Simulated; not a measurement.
# ThSb2 (UAs2 type): exact exchange against the cheap answer, part 2 of 3

Aim: see how the gap and pressure of ThSb2 (UAs2 type) move with the amount and range of exact exchange, and what each run costs.

DFT at several levels, plane waves, PAW. Earlier steps stand in the parts before.

### Step 3. HSE06 form (fraction 0.35)

The input, input.yaml:

```yaml
crystal:
  lattice:
    - [4.3893744252, 0.0, 0.0]
    - [0.0, 4.3893744252, 0.0]
    - [0.0, 0.0, 9.0206123155]
  atoms:
    - { symbol: Th, position: [0.5, 0.0, 0.2774785196] }
    - { symbol: Th, position: [0.0, 0.5, 0.7225214804] }
    - { symbol: Sb, position: [0.5, 0.0, 0.6366286403] }
    - { symbol: Sb, position: [0.0, 0.5, 0.3633713597] }
    - { symbol: Sb, position: [0.0, 0.0, 0.0] }
    - { symbol: Sb, position: [0.5, 0.5, 0.0] }
basis:
  ecutwfc: 420
  ecutrho_ratio: 4
kpoints:
  mp_grid: { grid: [4, 4, 2] }
hamiltonian:
  xc: { preset: hse06, exx: { coeff: 0.35, omega: 0.20787 } }
scf:
  occupations: { method: gaussian, width: 0.05 }
  n_extra_bands: 18
output:
  forces: true
  stress: true
  eigenvalues: true
  populations: true
  hubbard: { sites: [{ species: Th, l: f }] }
  dos: { projected: true, de: 0.02 }
  write_density: true
  write_potential: true
  elf: true
  volumetric_format: npy
```

Run with:

```bash
dft run input.yaml --threads 8 --pin off --max-ram 12288MiB --backend cpu --events-out ev --progress --plain --runs-dir out
```

The program printed:

```text
Warning: output.stress: scf.convergence.dr2_threshold = 1e-7 eV (the SCF's general default) is looser than the 6e-10 eV advised for a printed stress (1e-10 eV for each atom of the cell: 6). What an SCF threshold leaves in a stress goes as its square root, and in the free energy as the threshold itself, and one threshold admits the most on a small cell: of the crystals measured, under no hybrid functional and no lock of the moments, on runs that ended without the residual-converged pass, on stresses that held no estimate of that error, the worst erred by over 100 MPa in a component at 1e-7 eV an atom and by under 5 at 1e-10. Set scf.convergence.dr2_threshold to 6e-10 eV or tighter. The threshold is an SCF's pass mark: one that does not reach it within its budget of iterations ends unconverged, or closes short of it on a stop that the run arms, and scf.convergence.dr2_threshold's page says what that costs each kind of run
Warning: output.stress: scf.exx.energy_threshold = 1e-6 eV is looser than the 6e-8 eV advised for a stress under a hybrid functional (1e-8 eV for each atom of the cell: 6). Every SCF of the exchange loop can meet its threshold on dr2 while the loop round them stops early: no threshold on dr2 bounds what that leaves in the stress. Set scf.exx.energy_threshold to 6e-8 eV or tighter. The threshold is the loop's pass mark: a loop that does not reach it within its budget of cycles ends unconverged, and scf.exx.energy_threshold's page has the law
Warning: RAYON_NUM_THREADS=8 ignored (pool sized by the plan → 8); use --threads N
Th: projections on atomic orbitals take those of the free atom [Xe 4f14 5d10] 5f0 6s2 6p6 6d2 7s2, of charge +0.00 (hamiltonian.pseudopotentials.projection_atoms); the dataset's partial waves leave at most 9.8e-5 of an orbital's norm unspanned inside its sphere
scf.n_extra_bands = 18 over 42 filled bands (N_el = 84.0): the run solves 60 bands
Engine: dft, aarch64-unknown-linux-gnu
Pseudopotentials: kind: paw
Pseudopotential: Th, paw, valence charge 12, recommended cutoff 420 eV (normal), Th.paw
Pseudopotential: Sb, paw, valence charge 15, recommended cutoff 420 eV (normal), Sb.paw
Functional definition: unnamed
  parameter a_1 = 0.35
  parameter omega_1 = 0.20787/angstrom
  exchange = pbe_x + (-a_1)*pbe_x_sr(omega_1) + a_1*exact_x_sr(omega_1)
  correlation = pbe_c
Crystal: 6 atoms, lattice volume = 173.797 Å³
Basis set: ecut = 420 eV, 3439 PW (Γ), exchange–correlation on 60×60×128 points (8 copies of the dense FFT grid, shifted against one another)
Bands: 60, of which v1, the nominal top of the filled ones, is band 42 counted from 1 (41 counted from 0)
Symmetry: 16 space group operations
Space group: P4/nmm (ITA 129), of the structure as read, at distance tolerance 5.6e-5 Å
k-points: 12 of 32
Non-local potential: Th, projectors of the file, l = 0: 3, l = 1: 2, l = 2: 2, l = 3: 3
Non-local potential: Sb, projectors of the file, l = 0: 2, l = 1: 2, l = 2: 2, l = 3: 2
PAW form: soft (Blöchl's): semilocal exchange-correlation on the pseudo side does not see the compensation charge
PAW frozen core: Th, regenerated for the run's functional, and the local potential with it (the file was generated under x = pbe(κ = 0.804, μ = 0.2195149727645171), c = pbe(β = 0.06672455060314922))
PAW frozen core: Sb, regenerated for the run's functional, and the local potential with it (the file was generated under x = pbe(κ = 0.804, μ = 0.2195149727645171), c = pbe(β = 0.06672455060314922))
PAW one-centre angular grid: Th, 590 points (default); XC on 64 Gauss nodes
PAW one-centre angular grid: Sb, 590 points (default); XC on 64 Gauss nodes
Initial density: superposition of atomic densities (neutral atoms: chi_scale 0, normalization atom), corrected by the library's trained network
Initial wavefunctions: pseudopotential atomic-orbital guess
Functional: x = pbe(κ = 0.804, μ = 0.2195149727645171), c = pbe(β = 0.06672455060314922), warm-up for x = pbe(κ = 0.804, μ = 0.2195149727645171) + 0.35 (exact − pbe) at short range (hse, ω = 0.20787 Å⁻¹), c = pbe(β = 0.06672455060314922)
SCF iter   1: F=—  HF=-52409.964545 eV  |F-HF|=—  |Δ(HF+E_count)|=         —  Δρ=5.69e-3  dr2=6.13e-2  ethr=1.77e-3  ⟨swp⟩=5.9  Hψ=3028  notcnv=0
preconditioner: auto → Kerker (q_TF=auto, 2.417 Å⁻¹)  [metal: Δε(μ)=0.038 eV  Ē_g=6.292 eV  σ=0.050 eV  W_gap=0.41  n_scr=38 (ndim 8)  ℏωp=14.9 eV  f_vac=0.000  D(μ)=5.11/eV (n_scr^D=38)]
SCF iter   2: F=—  HF=-52409.975959 eV  |F-HF|=—  |Δ(HF+E_count)|=   1.14e-2  Δρ=3.38e-3  dr2=2.10e-2  ethr=7.29e-5  ⟨swp⟩=3.9  Hψ=1531  notcnv=0  defer=4
iter 3 solved again at ethr=4.77e-7 eV; its pass at ethr=2.50e-5 eV (dr2=4.01e-4 eV) is discarded
SCF iter   3: F=—  HF=-52409.982319 eV  |F-HF|=—  |Δ(HF+E_count)|=   6.36e-3  Δρ=5.28e-4  dr2=3.74e-4  ethr=4.77e-7  ⟨swp⟩=4.4  Hψ=3364  notcnv=0  defer=1
SCF iter   4: F=—  HF=-52409.982284 eV  |F-HF|=—  |Δ(HF+E_count)|=   3.58e-5  Δρ=2.04e-4  dr2=9.18e-5  ethr=4.46e-7  ⟨swp⟩=3.1  Hψ=1385  notcnv=0  defer=1
SCF iter   5: F=—  HF=-52409.982299 eV  |F-HF|=—  |Δ(HF+E_count)|=   1.53e-5  Δρ=6.02e-5  dr2=2.03e-5  ethr=1.09e-7  ⟨swp⟩=4.4  Hψ=1421  notcnv=0  defer=1
SCF iter   6: F=—  HF=-52409.982297 eV  |F-HF|=—  |Δ(HF+E_count)|=   1.52e-6  Δρ=2.19e-5  dr2=3.81e-6  ethr=2.41e-8  ⟨swp⟩=3.2  Hψ=1270  notcnv=0  defer=1
SCF iter   7: F=—  HF=-52409.982297 eV  |F-HF|=—  |Δ(HF+E_count)|=   1.78e-7  Δρ=7.21e-6  dr2=1.65e-7  ethr=4.53e-9  ⟨swp⟩=4.3  Hψ=1507  notcnv=0  defer=1
SCF iter   8: F=—  HF=-52409.982298 eV  |F-HF|=—  |Δ(HF+E_count)|=   4.17e-8  Δρ=2.47e-6  dr2=1.92e-8  ethr=1.97e-10  ⟨swp⟩=4.3  Hψ=1751  notcnv=0
SCF iter   9: F=—  HF=-52409.982298 eV  |F-HF|=—  |Δ(HF+E_count)|=   1.35e-9  Δρ=1.03e-6  dr2=3.12e-9  ethr=2.28e-11  ⟨swp⟩=4.3  Hψ=1564  notcnv=0
[... 1 line left out ...]
SCF 1 converged in 10 iterations: F = -52409.982298 eV  dr2 = 1.39e-10
Initial density: handed on by an earlier stage of this run
Initial wavefunctions: those handed on with the density
Functional: x = pbe(κ = 0.804, μ = 0.2195149727645171) + 0.35 (exact − pbe) at short range (hse, ω = 0.20787 Å⁻¹), c = pbe(β = 0.06672455060314922)
Exchange kernel: α = 0.3500, screened, ω = 0.2079 Å⁻¹, Wigner–Seitz truncation, v(0) = 1041.6369 eV·Å³, q-mesh 4×4×2, nearest image of the exchange supercell L = 17.56 Å, pair-density grid 24×24×45, without the augmentation charges, whose exchange is taken in its separable form by FFT convolution over the k-point mesh (sized by the pseudopotential files, 30×30×64 at the most), smooth part of the exact exchange by density-matrix convolution
Frozen-core exchange: fock
[... 2 lines left out ...]
eigensolver tolerance schedule calibrated: the retry pair's looser diagonalisation under-reported the residual by θ = 0.39 (0.16/decade); ethr = c·dr2/N_el runs at the constant in force after the calibration composes with the one it found (an armed cap, an earlier calibration), c = 4.2e-2
preconditioner: auto → none  [insulator: Δε(μ)=0.237 eV  Ē_g=8.800 eV  σ=0.050 eV  W_gap=1.00  n_scr=38 (ndim 8)  ℏωp=14.9 eV  f_vac=0.000  D(μ)=0.02/eV (n_scr^D=0)]
[... 1 line left out ...]
preconditioner: auto → Kerker (q_TF=auto, 2.417 Å⁻¹)  [metal: Δε(μ)=0.025 eV  Ē_g=8.367 eV  σ=0.050 eV  W_gap=0.27  n_scr=38 (ndim 8)  ℏωp=14.9 eV  f_vac=0.000  D(μ)=6.02/eV (n_scr^D=46)]
[... 4 lines left out ...]
SCF iter   7: F=-52441.579427 eV  HF=-52441.579432 eV  |F-HF|=4.60e-6  |Δ(HF+E_count)|=   8.67e-6  Δρ=4.56e-5  dr2=6.59e-6  ethr=2.38e-8  ⟨swp⟩=5.7  Hψ=2459  notcnv=0
SCF 2 stopped early in 7 iterations: F = -52441.579427 eV  dr2 = 6.59e-6
  Residual-converged pass: ⟨swp⟩=4.1  Hψ=1906  notcnv=0  max |occ|·‖R‖ = 6.5e-6 eV (tolerance 6.7e-6 eV)  dr2=6.62e-6  dr2_onsite=5.86e-7  max |Δocc| = 5.3e-11
hybrid outer 1: dexx = +9.187e-2 eV, tail = 4.59e-4 eV
Exchange kernel: α = 0.3500, screened, ω = 0.2079 Å⁻¹, Wigner–Seitz truncation, v(0) = 1041.6369 eV·Å³, q-mesh 4×4×2, nearest image of the exchange supercell L = 17.56 Å, pair-density grid 24×24×45, without the augmentation charges, whose exchange is taken in its separable form by FFT convolution over the k-point mesh (sized by the pseudopotential files, 30×30×64 at the most), smooth part of the exact exchange by density-matrix convolution
Frozen-core exchange: fock
SCF iter   1: F=—  HF=-52441.577726 eV  |F-HF|=—  |Δ(HF+E_count)|=         —  Δρ=6.15e-5  dr2=1.07e-5  ethr=2.73e-6  ⟨swp⟩=7.6  Hψ=2022  notcnv=0
preconditioner: auto → none  [insulator: Δε(μ)=0.202 eV  Ē_g=8.367 eV  σ=0.050 eV  W_gap=1.00  n_scr=38 (ndim 8)  ℏωp=14.9 eV  f_vac=0.000  D(μ)=0.07/eV (n_scr^D=0)]
SCF iter   2: F=—  HF=-52441.577741 eV  |F-HF|=—  |Δ(HF+E_count)|=   1.43e-5  Δρ=4.98e-5  dr2=4.81e-6  ethr=1.12e-8  ⟨swp⟩=5.6  Hψ=2095  notcnv=0  defer=9
SCF iter   3: F=—  HF=-52441.577742 eV  |F-HF|=—  |Δ(HF+E_count)|=   8.99e-7  Δρ=2.73e-5  dr2=6.34e-6  ethr=5.55e-9  ⟨swp⟩=6.0  Hψ=1781  notcnv=0  defer=4
SCF iter   4: F=—  HF=-52441.577740 eV  |F-HF|=—  |Δ(HF+E_count)|=   1.33e-6  Δρ=9.69e-6  dr2=4.19e-7  ethr=5.55e-9  ⟨swp⟩=5.0  Hψ=1451  notcnv=0  defer=9
SCF iter   5: F=—  HF=-52441.577740 eV  |F-HF|=—  |Δ(HF+E_count)|=   6.53e-8  Δρ=3.43e-6  dr2=2.55e-8  ethr=4.78e-10  ⟨swp⟩=6.0  Hψ=1959  notcnv=0  defer=14
SCF iter   6: F=—  HF=-52441.577740 eV  |F-HF|=—  |Δ(HF+E_count)|=   3.70e-9  Δρ=6.19e-7  dr2=1.10e-9  ethr=2.96e-11  ⟨swp⟩=6.8  Hψ=2157  notcnv=0  defer=26
SCF iter   7: F=-52441.577740 eV  HF=-52441.577740 eV  |F-HF|=7.28e-12  |Δ(HF+E_count)|=  1.53e-10  Δρ=2.49e-7  dr2=6.64e-11  ethr=1.35e-12 (applied; sched 1.19e-12)  ⟨swp⟩=7.2  Hψ=2127  notcnv=0  defer=18
SCF 3 converged in 7 iterations: F = -52441.577740 eV  dr2 = 6.64e-11
  Residual-converged pass: ⟨swp⟩=3.6  Hψ=1727  notcnv=0  max |occ|·‖R‖ = 2.6e-7 eV (tolerance 2.7e-7 eV)  dr2=6.60e-11  dr2_onsite=1.07e-11  max |Δocc| = 3.2e-14
hybrid outer 2: dexx = +1.277e-5 eV, tail = 1.27e-7 eV, Δε = 7.12e-3 eV (about 1.73e-4 eV left of the loop's levels), ΔF = 6.50e-3 eV/Å (tail 1.19e-3)
Exchange kernel: α = 0.3500, screened, ω = 0.2079 Å⁻¹, Wigner–Seitz truncation, v(0) = 1041.6369 eV·Å³, q-mesh 4×4×2, nearest image of the exchange supercell L = 17.56 Å, pair-density grid 24×24×45, without the augmentation charges, whose exchange is taken in its separable form by FFT convolution over the k-point mesh (sized by the pseudopotential files, 30×30×64 at the most), smooth part of the exact exchange by density-matrix convolution
Frozen-core exchange: fock
SCF iter   1: F=—  HF=-52441.577739 eV  |F-HF|=—  |Δ(HF+E_count)|=         —  Δρ=1.32e-6  dr2=2.69e-9  ethr=7.56e-10  ⟨swp⟩=10.0  Hψ=2482  notcnv=0
preconditioner: auto → none  [insulator: Δε(μ)=0.202 eV  Ē_g=8.363 eV  σ=0.050 eV  W_gap=1.00  n_scr=38 (ndim 8)  ℏωp=14.9 eV  f_vac=0.000  D(μ)=0.07/eV (n_scr^D=0)]
SCF iter   2: F=-52441.577739 eV  HF=-52441.577739 eV  |F-HF|=7.13e-10  |Δ(HF+E_count)|=   7.61e-9  Δρ=8.50e-7  dr2=1.12e-9  ethr=2.25e-12  ⟨swp⟩=6.5  Hψ=2222  notcnv=0  defer=24
SCF 4 converged in 2 iterations: F = -52441.577739 eV  dr2 = 1.12e-9
  Residual-converged pass: ⟨swp⟩=3.9  Hψ=1733  notcnv=0  max |occ|·‖R‖ = 2.7e-7 eV (tolerance 2.7e-7 eV)  dr2=1.13e-9  dr2_onsite=7.15e-11  max |Δocc| = 1.2e-13
hybrid outer 3: dexx = +8.027e-9 eV, tail = 2.52e-9 eV, Δε = 6.30e-5 eV (about 9.04e-6 eV left of the loop's levels), ΔF = 9.71e-5 eV/Å (tail 4.20e-4)
hybrid SCF converged: 3 outer / 16 inner (+10 warm-up), last move |dexx| = 8.03e-9 eV, tail = 2.52e-9 eV
Stability not checked: this state was not tested for a lower state beside it, because the functional holds exact exchange (a hybrid, or Hartree-Fock), whose exchange loop this test does not read (fock_operator; see scf.lower_state_search)
Free energy (F): -52441.577739 eV
Frozen-core exchange: fock
Harris-Foulkes:  -52441.577739 eV  (|F-HF|=7.13e-10)
Internal energy: -52441.577650 eV  (E = F + TS)
E sigma→0 (E₀):  -52441.577695 eV
Entropy (-TS):   -0.000089 eV (-0.015 meV/atom)
Fermi energy:    12.654234 eV
--- Per-component energies (eV) ---
  E_band       = -773.049339
  E_kinetic    = 1278.191045
  E_local      = -6856.835512  (includes V_loc(G=0)·N_el)
  E_nonlocal   = 1757.667383
  E_hartree    = 3044.336933
  E_xc         = -954.692984
  E_vxc        = -541.306367  (∫ρ·V_xc dr)
  E_exx        = -291.442104  (= α·E_x^exact, valence–valence)
  E_paw        = -42524.173525  (= ΣΔE_a)
  E_vpaw       = -1916.555719  (= ΣTr[D̂ρ^β])
  E_aug_tail   = -0.000006  (compensation charges beyond the density's cutoff)
  E_ewald      = -7894.054749
  E_core_change = -0.574131  (= ΣΔE_core)
  E_smearing   = -0.000089  (= −TS)
  E_closure    = -0.000000  (closes the sum)
  Σ components = -52441.577739   (vs F -52441.577739, Δ=0.00e0)
--- Forces (eV/Å), atoms counted from 1 ---
  atom   1  Th     0.00000000     0.00000000     0.12556659
  atom   2  Th     0.00000000     0.00000000    -0.12556659
  atom   3  Sb     0.00000000     0.00000000    -0.09919379
  atom   4  Sb    -0.00000000     0.00000000     0.09919379
  atom   5  Sb     0.00000000     0.00000000     0.00000000
  atom   6  Sb     0.00000000     0.00000000    -0.00000000
  max |Σ_I F_I| component: 2.78e-17 eV/Å
--- Stress (GPa, compression-positive) ---
       -0.981434       0.000000       0.000000
        0.000000      -0.981434       0.000000
        0.000000       0.000000       2.582067
  P = ⅓ Tr σ = 0.2064 GPa (2.064 kbar)
--- Band table (eV; the first three rows and the last of 12) ---
  k-point 0: bands = ["-31.1195", "-31.1174", "-20.2129", "-20.1283", "-20.0114", "-19.9702", "-19.9702", "-19.9495", "-19.9459", "-19.9152", "-19.9152", "-19.8510", "-18.6831", "-18.6772", "-18.6688", "-18.6626", "-18.6626", "-18.6619", "-18.6539", "-18.6539", "-18.6397", "-18.6353", "-7.7240", "-7.4552", "-7.3387", "-7.3387", "-7.2997", "-7.2997", "-1.0009", "1.9670", "2.3346", "5.1130", "7.9101", "8.3502", "8.3502", "9.0531", "10.3231", "11.0246", "11.0246", "12.4262", "12.4262", "12.4984", "13.4297", "14.4895", "14.4895", "14.6022", "14.9846", "15.0799", "15.3428", "15.8427", "15.8427", "15.9178", "16.3407", "16.4167", "16.6008", "16.7191", "16.7191", "17.0731", "17.2277", "17.2277"]
  k-point 1: bands = ["-31.1192", "-31.1176", "-20.2130", "-20.1283", "-20.0114", "-19.9702", "-19.9702", "-19.9495", "-19.9459", "-19.9152", "-19.9152", "-19.8510", "-18.6831", "-18.6771", "-18.6688", "-18.6625", "-18.6625", "-18.6619", "-18.6539", "-18.6539", "-18.6397", "-18.6353", "-7.6120", "-7.5771", "-7.3266", "-7.3266", "-7.3118", "-7.3118", "-0.8232", "1.3504", "2.6949", "5.1142", "7.8798", "8.3684", "8.3684", "10.0951", "10.2093", "10.8999", "10.8999", "11.8226", "12.5571", "12.5571", "13.1305", "14.1939", "14.6770", "14.6770", "15.0506", "15.1061", "15.2426", "15.6358", "15.6358", "15.7008", "16.4809", "16.4963", "16.6770", "16.7088", "16.7088", "17.1545", "17.2775", "17.2775"]
  k-point 2: bands = ["-31.1152", "-31.1138", "-20.1754", "-20.1097", "-20.0270", "-19.9867", "-19.9624", "-19.9622", "-19.9344", "-19.9236", "-19.9233", "-19.8648", "-18.6825", "-18.6783", "-18.6712", "-18.6669", "-18.6612", "-18.6593", "-18.6552", "-18.6537", "-18.6370", "-18.6338", "-7.6510", "-7.5461", "-7.5112", "-7.4470", "-7.2978", "-7.2701", "-0.4092", "2.3813", "2.8828", "3.3837", "7.3575", "8.9560", "9.3121", "9.6514", "9.6664", "10.4111", "10.4633", "11.0145", "11.4063", "13.2233", "13.3715", "14.0004", "14.0766", "14.6251", "14.8510", "15.4942", "15.5418", "15.7445", "16.1543", "16.3520", "16.3722", "16.5007", "16.5256", "16.6600", "16.7581", "16.8890", "17.1703", "17.2547"]
  k-point 11: bands = ["-31.1037", "-31.1037", "-20.1099", "-20.1099", "-20.0634", "-20.0634", "-19.9767", "-19.9767", "-19.9094", "-19.9094", "-19.8720", "-19.8720", "-18.6787", "-18.6787", "-18.6652", "-18.6652", "-18.6625", "-18.6625", "-18.6539", "-18.6539", "-18.6292", "-18.6292", "-7.6170", "-7.6170", "-7.5949", "-7.5949", "-7.4484", "-7.4484", "1.9955", "1.9955", "2.5385", "2.5385", "6.1051", "6.1051", "8.9854", "8.9854", "9.7534", "9.7534", "11.1649", "11.1649", "11.5970", "11.5970", "15.1044", "15.1044", "15.7096", "15.7096", "15.9501", "15.9501", "16.3861", "16.3861", "16.4413", "16.4413", "16.4746", "16.4746", "16.5912", "16.5912", "16.8339", "16.8339", "17.3594", "17.3594"]
--- Löwdin populations: 6 sites ---
  site symbol       q [e]
     0     Th     11.8369
     1     Th     11.8369
     2     Sb     15.1694
     3     Sb     15.1694
     4     Sb     14.8972
     5     Sb     14.8972
  spilling = 0.002299 (of n_electrons = 84.000000)
--- Occupation matrices: 2 shells (Löwdin-built; ε = 2.00e-2, provisional) ---
  Th0 f_5F: site group C4v (4mm)
  Th0 f_5F -      Tr n = 0.2148  λ = 0.017 0.017 0.024 0.024 0.032 0.051 0.051  [7× z3 0.14 E(0.57)]
  Th1 f_5F: site group C4v (4mm)
  Th1 f_5F -      Tr n = 0.2148  λ = 0.017 0.017 0.024 0.024 0.032 0.051 0.051  [7× z3 0.14 E(0.57)]
  Tr n, λ and their labels are of the run-group-symmetrised matrices; stabiliser: 32 of 32 elements of G0×{1,Θ} (closed), max defect 1.4e-16 at τ = 4.2e-3
```

It took 27 s on 8 threads of Arm Neoverse V2, shared host; peak memory 3 GiB.

In short: volume 28.966 Å³/atom, pressure 0.21 GPa, no gap.

States per cell in windows of 1 eV (zero at the Fermi level), total and by projection:

| from | to | total | Sb 5p | Th 5f | Th 6d |
| --- | --- | --- | --- | --- | --- |
| -7 | -6 | 0.06 | 0.05 | 0.00 | 0.01 |
| -6 | -5 | 1.68 | 1.21 | 0.02 | 0.23 |
| -5 | -4 | 2.24 | 1.51 | 0.03 | 0.36 |
| -4 | -3 | 4.15 | 2.65 | 0.06 | 1.04 |
| -3 | -2 | 5.06 | 3.03 | 0.14 | 1.60 |
| -2 | -1 | 4.73 | 2.93 | 0.31 | 1.23 |
| -1 | 0 | 1.91 | 1.23 | 0.21 | 0.35 |
| 0 | 1 | 1.65 | 0.88 | 0.23 | 0.35 |
| 1 | 2 | 2.27 | 0.57 | 0.52 | 0.86 |
| 2 | 3 | 6.06 | 0.78 | 2.04 | 2.38 |

Below -7 eV the file holds 3.9 more states, down to its end at -10 eV.

Density in a lattice plane of the grid's cell (edges 4.39 and 9.02 Å, at 0.000 of the third edge), which holds Th and Sb.

Ten even steps from ' ' (0.04 e/Å³) to '@' (23.20 e/Å³):
```
--..                  ..
                        
                        
                        
                        
            ..          
          ==%%==        
          ::++::        
                        
                        
                        
                        
                        
                        
                        
                        
                        
                        
--..                  ..
@@==                  ==
```
Columns run along the first of these edges and rows up along the second, over one cell in 12 and 20 even steps from the bottom left corner. Atoms in the plane (fractional): Th at (0.50, 0.28), Sb at (0.50, 0.64), Sb at (0.00, 0.00).

ELF in the same plane.

Ten even steps from '0' (0.00) to '9' (0.82):
```
013431013431
455420002455
885211111258
443345554334
225764446752
247742124774
248520002584
137530003573
015653335651
002577777520
000134543100
110026862001
211389998311
211693039611
211694049611
431499899413
886335553368
456631113665
013552125531
002442124420
```
Columns run along the first of these edges and rows up along the second, over one cell in 12 and 20 even steps from the bottom left corner. Atoms in the plane (fractional): Th at (0.50, 0.28), Sb at (0.50, 0.64), Sb at (0.00, 0.00).

Both are smooth fields of the valence electrons: close to the nuclei they are not physical.

The highest ELF values outside the cores: 0.71 beside Sb, off the lines to its neighbours, 1.4 Å from Sb; 0.68 on the Sb–Th line, 1.4 Å from Sb; 0.48 on the Sb–Sb line, 1.4 Å from Sb.

(Part 2 of 3 ends here.)
